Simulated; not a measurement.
# TiC/MoS2/TiC: conductance against the thickness of the layer

How fast does the current through TiC/MoS2/TiC fall with each added layer? Both electrodes are TiC rock salt(111); the barrier is MoS2 3R layers (two layers in the relaxed core). In the first transport cell, after relaxation, the nearest pair of electrode and barrier is Ti–S at 2.49 Å, along the normal, at the lower face and Ti–S at 2.49 Å, along the normal, at the upper one. All share a net of side 3.17 Å, which strains the lower electrode by +3.5 % and the barrier by +0.0 %, against typed lattice constants near PBE's. The first steps treat the bulk electrodes alone.

Calculated with an electronic-structure code; PBE+D3(BJ) DFT, plane waves, PAW files, in the first sound run; inputs show where later runs differ.

## (1) The starting structure

It takes space group R-3m (No. 166, trigonal). Conventional cell: a = 3.170 Å, b = 3.170 Å, c = 7.314 Å, α = 90.00°, β = 90.00°, γ = 120.00°. Ti has 6 C at 2.20 Å nearest. Nearest to C lie 6 Ti at 2.20 Å. Farther neighbours are not listed.

## (2) Layer spacing of the electrode

The electrode is held to the junction's net and relaxed along the normal; its spacing is used for the ideal lead layers.

input.yaml

```yaml
crystal:
  lattice:
    - [3.17, 0.0, 0.0]
    - [-1.585, 2.74530053, 0.0]
    - [0.0, 0.0, 7.3142082553]
  atoms:
    - { symbol: Ti, position: [0.0, 0.0, 0.0] }
    - { symbol: C, position: [0.3333333333, 0.6666666667, 0.1666666667] }
    - { symbol: Ti, position: [0.6666666667, 0.3333333333, 0.3333333333] }
    - { symbol: C, position: [0.0, 0.0, 0.5] }
    - { symbol: Ti, position: [0.3333333333, 0.6666666667, 0.6666666667] }
    - { symbol: C, position: [0.6666666667, 0.3333333333, 0.8333333333] }
kpoints:
  mp_grid: { grid: [12, 12, 4] }
scf:
  occupations: { method: fermi_dirac, width: 0.1 }
  max_iter: 150
hamiltonian:
  xc: pbe
  dispersion: d3bj
relax:
  f_tol: 0.01
  max_steps: 40
  cell: { fix: [a, b, angles] }
```

On the command line:

```console
$ dft run input.yaml --threads 4 --pin off --max-ram 10240MiB --backend cpu --events-out ev --progress --plain --runs-dir out
```

Numbers of over 12 decimals in the logs are rounded to 6 here.

The log of the run:

```text
Engine: dft, aarch64-unknown-linux-gnu
Pseudopotentials: kind: paw
Pseudopotential: Ti, paw, valence charge 12, recommended cutoff 420 eV (normal), Ti.paw
Pseudopotential: C, paw, valence charge 4, recommended cutoff 420 eV (normal), C.paw
Functional definition: PBE
  parameter kappa = 0.804
  parameter beta = 0.066725
  exchange = pbe_x(kappa = kappa, mu = beta*pi^2/3)
  correlation = pbe_c(beta = beta)
Crystal: 6 atoms, lattice volume = 63.653 Å³
Basis set: ecut = 420 eV, 1213 PW (Γ), exchange–correlation on 48×48×100 points (8 copies of the dense FFT grid, shifted against one another)
Bands: 30, of which v1, the nominal top of the filled ones, is band 24 counted from 1 (23 counted from 0)
Symmetry: 36 space group operations
Space group: R-3m (ITA 166), of the structure as read, at distance tolerance 4.0e-5 Å
k-points: 69 of 576
Non-local potential: Ti, projectors of the file, l = 0: 3, l = 1: 2, l = 2: 3, l = 3: 1
Non-local potential: C, projectors of the file, l = 0: 2, l = 1: 2, l = 2: 1
PAW form: soft (Blöchl's): semilocal exchange-correlation on the pseudo side does not see the compensation charge
PAW one-centre angular grid: Ti, 590 points (default); XC on 64 Gauss nodes
PAW one-centre angular grid: C, 110 points (default); XC on 64 Gauss nodes
Initial density: superposition of atomic densities (neutral atoms: chi_scale 0, normalization atom), corrected by the library's trained network
Initial wavefunctions: pseudopotential atomic-orbital guess
Functional: x = pbe(κ = 0.804, μ = 0.219515), c = pbe(β = 0.066725)
SCF iter   1: F=—  HF=-8259.160242 eV  |F-HF|=—  |Δ(HF+E_count)|=         —  Δρ=3.86e-3  dr2=6.32e-3  ethr=1.77e-3  ⟨swp⟩=4.0  Hψ=7755  notcnv=0
preconditioner: auto → Kerker (q_TF=auto, 2.603 Å⁻¹)  [metal: Δε(μ)=0.140 eV  Ē_g=6.526 eV  σ=0.100 eV  W_gap=0.34  n_scr=24 (ndim 8)  ℏωp=22.8 eV  f_vac=0.000  D(μ)=0.94/eV (n_scr^D=2)]
SCF iter   2: F=—  HF=-8259.159054 eV  |F-HF|=—  |Δ(HF+E_count)|=   1.19e-3  Δρ=1.85e-3  dr2=9.78e-4  ethr=1.32e-5  ⟨swp⟩=2.2  Hψ=3212  notcnv=0
SCF iter   3: F=—  HF=-8259.159086 eV  |F-HF|=—  |Δ(HF+E_count)|=   3.23e-5  Δρ=1.03e-3  dr2=3.09e-4  ethr=2.04e-6  ⟨swp⟩=2.0  Hψ=2497  notcnv=0
SCF iter   4: F=—  HF=-8259.159097 eV  |F-HF|=—  |Δ(HF+E_count)|=   1.10e-5  Δρ=1.32e-4  dr2=9.22e-6  ethr=6.44e-7  ⟨swp⟩=2.2  Hψ=2544  notcnv=0
SCF iter   5: F=—  HF=-8259.159090 eV  |F-HF|=—  |Δ(HF+E_count)|=   7.14e-6  Δρ=2.68e-5  dr2=2.69e-7  ethr=1.92e-8  ⟨swp⟩=2.0  Hψ=2895  notcnv=0
SCF iter   6: F=-8259.159090 eV  HF=-8259.159090 eV  |F-HF|=1.31e-9  |Δ(HF+E_count)|=   9.50e-9  Δρ=8.89e-6  dr2=3.37e-8  ethr=2.08e-10  ⟨swp⟩=4.0  Hψ=6313  notcnv=0
SCF 1 converged in 6 iterations: F = -8259.159090 eV  dr2 = 3.37e-8
  greatest PAW one-centre occupation: 0.999 electrons in one spin orbital (limit 2), on the Ti atom at site 4 (counted from 0), in its partial waves of l = 0
relax step   1: F+E_penalty+E_count = -8259.15909023 eV  Δ(F+E_penalty+E_count) = +0.000e0 eV  max|allowed force component| = 3.186e-26 eV/Å  Δτ_max = 0.0000 Å  P = -16.351 GPa  Ω = 63.653 Å³  fix = [a, b, alpha, beta, gamma]  reactions: a -22.284, b -22.284 GPa  (6 SCF iters, dr2 threshold 1.00e-7 eV, accepted)
Crystal: 6 atoms, lattice volume = 62.690 Å³
Basis set: ecut = 420 eV, 1201 PW (Γ), exchange–correlation on 48×48×100 points (8 copies of the dense FFT grid, shifted against one another)
Initial density: handed on by an earlier stage of this run
Initial wavefunctions: those handed on with the density
iter 1 solved again at ethr=1.08e-5 eV; its pass at ethr=3.10e-3 eV (dr2=5.19e-3 eV) is discarded
SCF iter   1: F=—  HF=-8259.170297 eV  |F-HF|=—  |Δ(HF+E_count)|=         —  Δρ=2.82e-3  dr2=5.65e-3  ethr=1.08e-5  ⟨swp⟩=1.7  Hψ=10998  notcnv=0
preconditioner: auto → Kerker (q_TF=auto, 2.610 Å⁻¹)  [metal: Δε(μ)=0.087 eV  Ē_g=6.629 eV  σ=0.100 eV  W_gap=0.21  n_scr=22 (ndim 8)  ℏωp=23.0 eV  f_vac=0.000  D(μ)=0.91/eV (n_scr^D=2)]
SCF iter   2: F=—  HF=-8259.169352 eV  |F-HF|=—  |Δ(HF+E_count)|=   9.45e-4  Δρ=1.12e-3  dr2=5.27e-4  ethr=1.08e-5  ⟨swp⟩=2.0  Hψ=2900  notcnv=0
SCF iter   3: F=—  HF=-8259.169297 eV  |F-HF|=—  |Δ(HF+E_count)|=   5.52e-5  Δρ=5.68e-4  dr2=1.30e-4  ethr=1.10e-6  ⟨swp⟩=2.4  Hψ=2986  notcnv=0
SCF iter   4: F=—  HF=-8259.169281 eV  |F-HF|=—  |Δ(HF+E_count)|=   1.61e-5  Δρ=1.40e-4  dr2=9.09e-6  ethr=2.71e-7  ⟨swp⟩=2.1  Hψ=2758  notcnv=0
SCF iter   5: F=-8259.169279 eV  HF=-8259.169279 eV  |F-HF|=1.98e-7  |Δ(HF+E_count)|=   1.59e-6  Δρ=2.68e-5  dr2=4.64e-7  ethr=1.25e-9  ⟨swp⟩=2.9  Hψ=7391  notcnv=0
SCF 2 converged in 5 iterations: F = -8259.169279 eV  dr2 = 4.64e-7
relax step   2: F+E_penalty+E_count = -8259.16927926 eV  Δ(F+E_penalty+E_count) = -1.019e-2 eV  max|allowed force component| = 8.061e-26 eV/Å  Δτ_max = 0.0000 Å  P = -13.227 GPa  Ω = 62.690 Å³  energy of the carried Pulay correction = +1.528e-3 eV  fix = [a, b, alpha, beta, gamma]  reactions: a -20.661, b -20.661 GPa  (5 SCF iters, dr2 threshold 6.00e-7 eV, accepted)
Crystal: 6 atoms, lattice volume = 62.948 Å³
iter 1 solved again at ethr=8.87e-7 eV; its pass at ethr=3.10e-3 eV (dr2=4.26e-4 eV) is discarded
SCF iter   1: F=—  HF=-8259.170230 eV  |F-HF|=—  |Δ(HF+E_count)|=         —  Δρ=7.36e-4  dr2=3.81e-4  ethr=8.87e-7  ⟨swp⟩=2.0  Hψ=10554  notcnv=0
preconditioner: auto → Kerker (q_TF=auto, 2.608 Å⁻¹)  [metal: Δε(μ)=0.106 eV  Ē_g=6.592 eV  σ=0.100 eV  W_gap=0.25  n_scr=24 (ndim 8)  ℏωp=22.9 eV  f_vac=0.000  D(μ)=0.92/eV (n_scr^D=2)]
SCF iter   2: F=—  HF=-8259.170172 eV  |F-HF|=—  |Δ(HF+E_count)|=   5.76e-5  Δρ=2.97e-4  dr2=3.64e-5  ethr=7.94e-7  ⟨swp⟩=2.0  Hψ=2901  notcnv=0
SCF iter   3: F=—  HF=-8259.170169 eV  |F-HF|=—  |Δ(HF+E_count)|=   3.82e-6  Δρ=1.49e-4  dr2=8.64e-6  ethr=7.58e-8  ⟨swp⟩=2.6  Hψ=3263  notcnv=0
SCF iter   4: F=—  HF=-8259.170168 eV  |F-HF|=—  |Δ(HF+E_count)|=   9.29e-7  Δρ=3.90e-5  dr2=6.62e-7  ethr=1.80e-8  ⟨swp⟩=2.1  Hψ=2731  notcnv=0
SCF iter   5: F=-8259.170168 eV  HF=-8259.170168 eV  |F-HF|=1.51e-8  |Δ(HF+E_count)|=   1.19e-7  Δρ=7.09e-6  dr2=3.34e-8  ethr=1.25e-9  ⟨swp⟩=4.0  Hψ=5961  notcnv=0
SCF 3 converged in 5 iterations: F = -8259.170168 eV  dr2 = 3.34e-8
relax step   3: F+E_penalty+E_count = -8259.17016761 eV  Δ(F+E_penalty+E_count) = -8.884e-4 eV  max|allowed force component| = 1.554e-25 eV/Å  Δτ_max = 0.0000 Å  P = -14.086 GPa  Ω = 62.948 Å³  energy of the carried Pulay correction = +1.117e-3 eV  fix = [a, b, alpha, beta, gamma]  reactions: a -21.118, b -21.118 GPa  (5 SCF iters, dr2 threshold 6.00e-7 eV, accepted)
[...]
relax step   4: F+E_penalty+E_count = -8259.16911288 eV  Δ(F+E_penalty+E_count) = +1.055e-3 eV  max|allowed force component| = 5.477e-26 eV/Å  Δτ_max = 0.0000 Å  P = -14.105 GPa  Ω = 62.948 Å³  fix = [a, b, alpha, beta, gamma]  reactions: a -21.127, b -21.127 GPa  stress off target by 5.98e-2 GPa on what of the cell is left free  SCF on the basis re-selected at this cell (its energy is not comparable with the rows above)  (5 SCF iters)
[...]
relax step   5: F+E_penalty+E_count = -8259.16912945 eV  Δ(F+E_penalty+E_count) = -1.658e-5 eV  max|allowed force component| = 7.012e-26 eV/Å  Δτ_max = 0.0000 Å  P = -14.074 GPa  Ω = 62.939 Å³  energy of the carried Pulay correction = +1.484e-5 eV  fix = [a, b, alpha, beta, gamma]  reactions: a -21.111, b -21.111 GPa  (4 SCF iters, dr2 threshold 8.93e-9 eV, accepted)
iter 1 solved again at ethr=3.32e-8 eV; its pass at ethr=3.10e-3 eV (dr2=1.59e-5 eV) is discarded
SCF iter   1: F=—  HF=-8259.169118 eV  |F-HF|=—  |Δ(HF+E_count)|=         —  Δρ=1.53e-6  dr2=1.02e-9  ethr=3.32e-8  ⟨swp⟩=3.1  Hψ=12241  notcnv=0
eigensolver tolerance schedule: the retry pair's looser diagonalisation over-reported the residual by 15665.34 of it (diagonalisation noise at 0.20 of the residual, at the tolerance the schedule requests for it); recorded, not acted on — ethr = c·dr2/N_el stays at c = 1.0e-1
SCF iter   2: F=—  HF=-8259.169123 eV  |F-HF|=—  |Δ(HF+E_count)|=   4.27e-6  Δρ=8.92e-7  dr2=3.62e-10  ethr=2.12e-12  ⟨swp⟩=3.3  Hψ=4217  notcnv=0
SCF iter   3: F=—  HF=-8259.169123 eV  |F-HF|=—  |Δ(HF+E_count)|=  9.09e-12  Δρ=4.29e-7  dr2=1.27e-10  ethr=1.00e-12  ⟨swp⟩=2.0  Hψ=2894  notcnv=0
SCF iter   4: F=-8259.169123 eV  HF=-8259.169123 eV  |F-HF|=0.00e0  |Δ(HF+E_count)|=  2.00e-11  Δρ=1.18e-7  dr2=4.52e-12  ethr=1.00e-12  ⟨swp⟩=4.0  Hψ=6022  notcnv=0
SCF 6 converged in 4 iterations: F = -8259.169123 eV  dr2 = 4.52e-12
relax step   6: F+E_penalty+E_count = -8259.16912269 eV  Δ(F+E_penalty+E_count) = +6.767e-6 eV  max|allowed force component| = 7.165e-26 eV/Å  Δτ_max = 0.0000 Å  P = -14.074 GPa  Ω = 62.939 Å³  fix = [a, b, alpha, beta, gamma]  reactions: a -21.111, b -21.111 GPa  stress off target by 7.50e-4 GPa on what of the cell is left free  SCF on the basis re-selected at this cell (its energy is not comparable with the rows above)  (4 SCF iters)
basis re-selected at this cell: Δ(F+E_penalty+E_count) = +6.767e-6 eV, ΔP = -0.000 GPa vs the last step (what re-selecting the basis moved, of the pressure what is left beyond the Pulay correction that the steps carried, after the strain that the cell walked since its last selection, with what the two solves' SCF thresholds leave and, on support functions, any second-order correction that the steps lacked; it is no m [...]
SCF converged after 4 iterations
Free energy (F): -8259.169123 eV
Harris-Foulkes:  -8259.169123 eV  (|F-HF|=0.00e0)
Internal energy: -8259.138058 eV  (E = F + TS)
E sigma→0 (E₀):  -8259.153590 eV
Entropy (-TS):   -0.031064 eV (-5.177 meV/atom)
Fermi energy:    14.208213 eV
--- Per-component energies (eV) ---
  E_band       = -358.700349
  E_kinetic    = 1080.974607
  E_local      = -2383.924214  (includes V_loc(G=0)·N_el)
  E_nonlocal   = 95.716056
  E_hartree    = 961.609493
  E_xc         = -440.424182
  E_vxc        = -549.836465  (∫ρ·V_xc dr)
  E_paw        = -3435.131694  (= ΣΔE_a)
  E_vpaw       = -524.849748  (= ΣTr[D̂ρ^β])
  E_aug_tail   = 0.000405  (compensation charges beyond the density's cutoff)
  E_ewald      = -4135.372650
  E_disp       = -2.585879  (pairwise vdW)
  E_smearing   = -0.031064  (= −TS)
  E_closure    = 0.000000  (closes the sum)
  Σ components = -8259.169123   (vs F -8259.169123, Δ=0.00e0)
--- Forces (eV/Å), atoms counted from 1 ---
  atom   1  Ti     0.00000000     0.00000000     0.00000000
  atom   2  C      0.00000000     0.00000000     0.00000000
  atom   3  Ti    -0.00000000    -0.00000000    -0.00000000
  atom   4  C      0.00000000     0.00000000     0.00000000
  atom   5  Ti     0.00000000     0.00000000     0.00000000
  atom   6  C     -0.00000000    -0.00000000     0.00000000
  max |Σ_I F_I| component: 6.75e-26 eV/Å
--- Stress (GPa, compression-positive) ---
      -21.111013       0.000000       0.000000
       -0.000000     -21.111013      -0.000000
       -0.000000      -0.000000      -0.000750
  P = ⅓ Tr σ = -14.0743 GPa (-140.743 kbar)
--- Relaxed structure (4 steps of the walk, 4 accepted, 2 SCFs on fresh bases) ---
  F+E_penalty+E_count = -8259.16912269 eV   max|allowed force component| = 7.165e-26 eV/Å   (the final SCF, on the basis selected at the relaxed cell)
  cell:  # Å, volume = 62.9387 Å³
    - [3.170000, 0, 0]
    - [-1.585000, 2.745301, 0]
    - [0, 0, 7.232170]
  atoms:
    - { symbol: Ti, position: [0, 0, 0] }
    - { symbol: C, position: [0.333333, 0.666667, 0.166667] }
    - { symbol: Ti, position: [0.666667, 0.333333, 0.333333] }
    - { symbol: C, position: [0, 0, 0.5] }
    - { symbol: Ti, position: [0.333333, 0.666667, 0.666667] }
    - { symbol: C, position: [0.666667, 0.333333, 0.833333] }
```

Run time: 9 s. Hardware: 4 threads of Arm Neoverse V1, shared host; peak memory 0.41 GiB; 34 s of CPU time.

Step by step:

```csv
step,energy less that of the first step (eV),largest force component (eV/Å),pressure (GPa),volume (Å³)
1,0.0000,0.0000,-16.35,63.65
2,-0.0102,0.0000,-13.23,62.69
3,-0.0111,0.0000,-14.09,62.95
4*,-0.0100,0.0000,-14.10,62.95
5,-0.0100,0.0000,-14.07,62.94
6*,-0.0100,0.0000,-14.07,62.94
```

Relaxation steps marked * repeat the geometry before them on a plane-wave basis chosen anew for their cell, so energy and pressure can jump there.

Forces are held to the 36 operations that the run works with; a distortion that breaks them can't arise in this run.

```csv
"conventional cell, symmetrised",before,after,change
a (Å),3.170,3.170,+0.0 %
b (Å),3.170,3.170,+0.0 %
c (Å),7.314,7.232,-1.1 %
volume (Å³/atom),10.61,10.49,-1.1 %
```

The relaxed structure:

```cif
data_structure
_symmetry_space_group_name_H-M 'P 1'
_symmetry_Int_Tables_number 1
_cell_length_a 3.1700
_cell_length_b 3.1700
_cell_length_c 7.2322
_cell_angle_alpha 90.000
_cell_angle_beta 90.000
_cell_angle_gamma 120.000
_cell_volume 62.94
loop_
_atom_site_label
_atom_site_type_symbol
_atom_site_fract_x
_atom_site_fract_y
_atom_site_fract_z
_atom_site_occupancy
Ti1 Ti 0.00000 0.00000 0.00000 1
C2 C 0.33333 0.66667 0.16667 1
Ti3 Ti 0.66667 0.33333 0.33333 1
C4 C 0.00000 0.00000 0.50000 1
Ti5 Ti 0.33333 0.66667 0.66667 1
C6 C 0.66667 0.33333 0.83333 1
```

This step gave:

| Item | Value |
| --- | --- |
| free energy | -8259.1691 eV |
| Fermi energy | 14.21 eV |
| pressure | -14.07 GPa |

(Continued in part 2 of 6.)

[Logs are printed without paths, hosts, clocks, repeated set-up lines and the standing remarks that a program may print on its own settings, such as how far it seeks lower states.]

[Hosts, paths, dates, database ids (printed as entryN), source tags and the programs' standing remarks are cut or masked in the printed files.]
